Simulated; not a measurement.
Theory: DFT PBE, scalar-relativistic, plane waves, PAW. Settings: cutoff 420 eV, Γ-centred meshes spaced at most about 0.3 Å⁻¹, and about 0.25 Å⁻¹ or finer for metals (2π included), Gaussian smearing. No spin polarisation.

Temperature and zero-point effects are left out.

Compare these two cells of Hg2TeF2, each relaxed at this level.

1. Space group R3m (No. 160), trigonal, a = 4.868 Å, c = 19.120 Å. Hg on its first site is surrounded by 1 F at 2.37 Å and 3 Te at 2.82 Å; around Hg on its second site lie 1 F at 2.06 Å, 1 Te at 2.66 Å and 3 F at 2.81 Å; Te is surrounded by 1 Hg at 2.66 Å, 3 Hg at 2.82 Å and 3 F at 3.26 Å; around F on its first site lie 1 Hg at 2.37 Å and 3 Hg at 2.81 Å; around F on its second site lie 1 Hg at 2.06 Å and 3 Te at 3.26 Å.

2. Space group P6/mmm (No. 191), hexagonal, a = 5.535 Å, c = 7.960 Å. Hg has 3 Te at 3.20 Å, 3 Hg at 3.20 Å and 6 F at 3.79 Å; Te has 2 F at 2.03 Å and 6 Hg at 3.20 Å; around F lie 1 Te at 2.03 Å and 6 Hg at 3.79 Å.

Task: Which is lower in energy, and by how much?

Result: Cell 1 is lower, by 141 meV/atom. Cell 1 has space group R3m (No. 160), 26.2 Å³/atom and a gap of 0.17 eV on its mesh; cell 2 has space group P6/mmm (No. 191), 42.2 Å³/atom and no gap. Counting F or Te atoms around Hg (for each partner element, those within 1.25 times its shortest distance or 1.15 times the sum of covalent radii, where it is the nearest in units of that sum or under 1.3; a plus sign parts groups by distance over the sum of covalent radii; the shortest distance is added where it exceeds 1.18 times the sum of covalent radii; a slash parts the counts of unlike sites), cell 1 has Hg 2/3+1 and cell 2 has Hg 3 from 3.2 Å. Both come from invented guesses.

Weakly bound directions are ill-defined at this level, which has no dispersion term (R3m, P6/mmm), and this can change margins and order among such cells. Spin–orbit coupling, which can matter for Hg and Te, is left out. Kohn–Sham gaps at this level usually fall short of measured ones. The missing spin–orbit coupling can work the other way here. Cells relaxed within their symmetry can be saddle points.
